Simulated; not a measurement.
**⁹⁷Mo nuclear quadrupole resonance in Mo3S4 under strain**

Cell: a COD entry, relaxed with PBE at fixed cell and then changed (z compressed by 1 %, ions relaxed).

```
CELL_PARAMETERS angstrom
4.60000 2.65581 3.59040
-4.60000 2.65581 3.59040
0.00000 -5.31162 3.59040
ATOMIC_POSITIONS crystal
Mo 0.21106 0.40502 0.54957
Mo 0.54957 0.21106 0.40502
Mo 0.40502 0.54957 0.21106
Mo 0.78894 0.59498 0.45043
Mo 0.45043 0.78894 0.59498
Mo 0.59498 0.45043 0.78894
S 0.21631 0.21631 0.21631
S 0.78369 0.78369 0.78369
S 0.38604 0.13228 0.73577
S 0.73577 0.38604 0.13228
S 0.13228 0.73577 0.38604
S 0.61396 0.86772 0.26423
S 0.26423 0.61396 0.86772
S 0.86772 0.26423 0.61396
```

Sites (sets of like atoms) are named by element and the number of their first atom in this list.

Method: Kohn–Sham DFT, PBE, plane waves and PAW, scalar-relativistic, 420 eV cutoff, Γ-centred 6×6×6 k-points, Fermi–Dirac smearing 0.05 eV.

⁹⁷Mo: I = 5/2, Q = 255.0 mb (year-2017 value). Static lattice, zero field.

(1) Predict the zero-field ⁹⁷Mo lines of each site.

(2) And for Mo-95 (I = 5/2, Q = -22.00 mb) on Mo?

Results:

(1) For I = 5/2 and η = 0 the lines are 3|C_Q|/20 and twice that; η pulls their ratio below 2.

| site | atoms | V_zz (10²¹ V/m²) | C_Q (MHz) | η | line frequencies (MHz) |
| --- | --- | --- | --- | --- | --- |
| Mo | 1, 2, 3, 4, 5, 6 | 2.75 | 17.0 | 0.53 | 3.22, 4.85 |

(2) C_Q scales with Q to -1.46 MHz, with lines at 0.278, 0.419 MHz.

The run finds no gap above 0.1 eV (a metal, or nearly one), so the gradients can move by 10 % or more with the k-mesh. Without spin–orbit coupling (the program notes it for Mo) the gradients can shift by some per cent, and by up to a factor of two, as the program warns.

The relaxation (4 steps) took 70 s of wall time (4.2 min of CPU time) and 1.3 GiB at its peak, on 4 threads of Intel Xeon Platinum 8259CL CPU @ 2.50GHz (Skylake/Cascade Lake) (x86_64; 16 cores open to the job, memory cap 8.0 GiB, no GPU), a shared host with a load of 0.7 a core.
